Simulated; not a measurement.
Relaxed free-standing sheet of SnSe$_{2}$ (a trial structure of the 1T type):

```
Sn Se
1.0
     3.82473    0.00000    0.00000
    -1.91237    3.31232    0.00000
     0.00000    0.00000   32.00000
Sn Se
1 2
Direct
  0.00000 0.00000 0.50000
  0.33333 0.66667 0.55002
  0.66667 0.33333 0.44998
```

Computed with DFT PBE+D3(BJ), scalar-relativistic, plane waves, PAW. Cutoff 420 eV; k points 9×9×1 on the computed 3-atom cell (Γ-centred); Gaussian smearing, width 0.02 eV; no spin polarisation. No periodic images along c.

(1) Predict the band gap on the sampled k points.

(2) Predict the least direct gap.

(3) Predict the ionisation potential from the Kohn-Sham band edge.

(4) Predict the electron affinity from the Kohn-Sham band edge.

(5) Give the Bader charges (e).

## Answers

(1) 0.76 eV.

(2) 1.12 eV.

(3) 5.96 eV.

(4) 5.19 eV.

(5) Sn1 1.25, Se2 -0.63, Se3 -0.63.

The PBE+D3(BJ) single point behind this (3 atoms in its input) took 95 s on one thread (processor not recorded). The program was a development build.
